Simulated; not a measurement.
Computed with DFT PBE, scalar-relativistic, plane waves, PAW. All cells share a 420 eV cutoff and Γ-centred k meshes spaced at most about 0.3 Å⁻¹ (about 0.25 or finer for metals, 2π included). No spin polarisation.

These are static total energies at zero pressure.

**Question.** Order these relaxed structures of SiGe3Ru by energy, lowest first, with the energy over the lowest of them.
A.

```
CELL_PARAMETERS angstrom
5.87378 0.00000 0.00000
-2.93689 5.08684 0.00000
0.00000 0.00000 5.86135
ATOMIC_POSITIONS crystal
Si 0.00000 0.00000 0.50000
Si 0.00000 0.00000 0.00000
Ge 0.36985 0.95657 0.75000
Ge 0.58672 0.63015 0.75000
Ge 0.04343 0.41328 0.75000
Ge 0.04343 0.63015 0.25000
Ge 0.36985 0.41328 0.25000
Ge 0.58672 0.95657 0.25000
Ru 0.66667 0.33333 0.00000
Ru 0.66667 0.33333 0.50000
```

B.

```
CELL_PARAMETERS angstrom
4.76146 0.00000 0.00000
0.00000 4.76146 0.00000
0.00000 0.00000 4.76146
ATOMIC_POSITIONS crystal
Si 0.50000 0.50000 0.50000
Ge 0.50000 0.00000 0.00000
Ge 0.00000 0.50000 0.00000
Ge 0.00000 0.00000 0.50000
Ru 0.00000 0.00000 0.00000
```

C.

```
CELL_PARAMETERS angstrom
3.43397 0.00000 0.00000
0.00000 3.43397 0.00000
0.00000 0.00000 7.69953
ATOMIC_POSITIONS crystal
Si 0.00000 0.00000 0.50000
Ge 0.50000 0.50000 0.32564
Ge 0.50000 0.50000 0.67436
Ge 0.00000 0.00000 0.00000
Ru 0.50000 0.50000 0.00000
```

**Answer.** A (0 meV/atom), C (45 meV/atom), B (376 meV/atom). Forms: A P-6c2; C P4/mmm; B antiperovskite type, Pm-3m. Counting Ge or Si atoms around Ru (for each partner element, those within 1.25 times its shortest distance or 1.15 times the sum of covalent radii, where it is the nearest in units of that sum or under 1.3): A has Ru 6; C has Ru 6; B has Ru 6. All come from invented guesses. Even the lowest of the cells shown lies +0.18 eV/atom against the elements.

Cells relaxed within their symmetry can be saddle points. Some types were kept out of the candidates beforehand, so the set may lack a known form.
